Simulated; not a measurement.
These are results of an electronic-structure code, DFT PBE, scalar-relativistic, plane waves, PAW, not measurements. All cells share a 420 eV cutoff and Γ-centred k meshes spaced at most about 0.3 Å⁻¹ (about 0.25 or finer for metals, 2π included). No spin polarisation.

All energies are static (0 K, no zero-point motion).

Two relaxed structures of LiBr3:

A.

```cif
data_structure
_symmetry_space_group_name_H-M 'R-3c:H'
_symmetry_Int_Tables_number 167
_cell_length_a 6.1911
_cell_length_b 6.1911
_cell_length_c 23.8834
_cell_angle_alpha 90.000
_cell_angle_beta 90.000
_cell_angle_gamma 120.000
_cell_volume 792.79
loop_
_atom_site_label
_atom_site_type_symbol
_atom_site_symmetry_multiplicity
_atom_site_Wyckoff_symbol
_atom_site_fract_x
_atom_site_fract_y
_atom_site_fract_z
_atom_site_occupancy
Li1 Li 6 b 0.33333 0.66667 0.16667 1
Br1 Br 18 e 0.13522 0.33333 0.08333 1
```

B.

```cif
data_structure
_symmetry_space_group_name_H-M 'P6_3/m'
_symmetry_Int_Tables_number 176
_cell_length_a 5.9941
_cell_length_b 5.9941
_cell_length_c 8.2957
_cell_angle_alpha 90.000
_cell_angle_beta 90.000
_cell_angle_gamma 120.000
_cell_volume 258.13
loop_
_atom_site_label
_atom_site_type_symbol
_atom_site_symmetry_multiplicity
_atom_site_Wyckoff_symbol
_atom_site_fract_x
_atom_site_fract_y
_atom_site_fract_z
_atom_site_occupancy
Li1 Li 2 c 0.33333 0.66667 0.25000 1
Br1 Br 6 h 0.89903 0.23239 0.25000 1
```

Question: Which would you expect to be lower, and how large is the difference?

Answer: A is lower, by 71 meV/atom. A has space group R-3c (No. 167), 33.0 Å³/atom and no gap on its mesh; B has space group P6_3/m (No. 176), 32.3 Å³/atom and no gap. Counting Br atoms around Li (those within 1.25 times the shortest such distance or 1.15 times the sum of covalent radii), A has Li 6 and B has Li 3. Both come from invented guesses.

Weakly bound directions are ill-defined at this level, which has no dispersion term (P6_3/m), and this can change margins and order among such cells. Cells relaxed within their symmetry can be saddle points.
